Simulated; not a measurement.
Relaxed sheet of HfS2 (a trial structure of the 1T type), cell area A = 11.336 Å²:

```yaml
crystal:
  lattice:
    - [3.61795, 0.00000, 0.00000]
    - [-1.80898, 3.13324, 0.00000]
    - [0.00000, 0.00000, 32.00000]
  periodic: [true, true, false]
  atoms:
    - { symbol: Hf, position: [0.00000, 0.00000, 0.50000] }
    - { symbol: S, position: [0.33333, 0.66667, 0.54549] }
    - { symbol: S, position: [0.66667, 0.33333, 0.45451] }
```

The calculation used DFT PBE+D3(BJ), scalar-relativistic, plane waves, PAW. Cutoff 420 eV; k points 12×12×1 on the computed 3-atom cell (Γ-centred); Gaussian smearing, width 0.02 eV; no spin polarisation. The sheet is isolated along c (Coulomb cut-off).

Under biaxial strain, atoms relaxed, stress positive in compression; ΔE is the free energy at this smearing, of which the stress is the derivative:

```csv
strain (%),σxx (N/m),σyy (N/m),ΔE (meV/cell),thickness (Å)
-2,2.114,2.114,28.59,2.975
+2,-1.796,-1.796,26.58,2.845
```

(1) Which in-plane elastic constants follow from the stresses?

(2) Do the energies agree?

(3) The unstrained thickness between the outer atoms is 2.911 Å. How does it respond?

(4) The gap on the k mesh is 0.939 eV at −2 %, 1.209 eV unstrained and 1.448 eV at +2 %. What is its slope?

## Answers

(1) With εxx = εyy = ε the tension along x is (C11 + C12)ε. The central difference gives C11 + C12 = (2.114 − (-1.796))/0.04 = 97.8 N/m and C22 + C12 = 97.8 N/m. The layer modulus for a change of area, (C11 + C22 + 2C12)/4, is 48.9 N/m.

(2) The second difference [ΔE(−ε) + ΔE(+ε)]/(A·ε²) = (28.59 + 26.58) meV/(11.336 Å² × 0.0004) × 16.02 N/m per eV/Å² = 194.9 N/m should equal C11 + C22 + 2C12 = 195.5 N/m; they differ by 0.3 %, so the two routes agree. The stress in compression and in tension differ in size because of the third-order constants.

(3) d ln t/dε = (2.845 − 2.975)/(2.911 × 0.04) = -1.12: the sheet thins as it is stretched, as its bonds turn towards the plane.

(4) On the stretched side 119 meV a percent, on the compressed side 135 meV a percent.

The sheet takes up biaxial strain largely by changing its bond angles. As the cell widens, the sulfur planes move together, so the Hf–S bonds lengthen by much less than the lattice does. This hinge-like freedom of the octahedral layer keeps the in-plane stiffness moderate.

The gap widens from 0.939 eV in compression to 1.448 eV in tension, the opposite of what a weaker Hf–S bonding–antibonding splitting alone would give. In this d⁰ compound the valence edge is mainly S 3p and the conduction edge Hf 5d. Stretching probably reduces the in-plane S–S and Hf–Hf overlap, narrowing both bands and drawing their edges apart. The unstrained gap of 1.209 eV is well below what is known for HfS2, as expected of a semilocal functional that lacks the derivative discontinuity; the direction of the strain response should be more reliable than the gap itself. Equal strain along both axes yields only the sum of C11 and C12, so neither Young's modulus nor the in-plane Poisson ratio follows.

Wall time of the runs with 3 atoms in the input, where recorded: PBE+D3(BJ) cell relaxation, 51 s; PBE+D3(BJ) relaxation (5 runs), 49 to 68 s each. They ran on one thread of AMD EPYC 7R43 (Zen 3). Launch command: `dft run input.yaml --threads 1 --pin off --max-ram 2560MiB --backend cpu --events-out ev --progress --plain --runs-dir out`. This isn't a like-for-like benchmark. The hosts were shared with other jobs. The program was a development build.
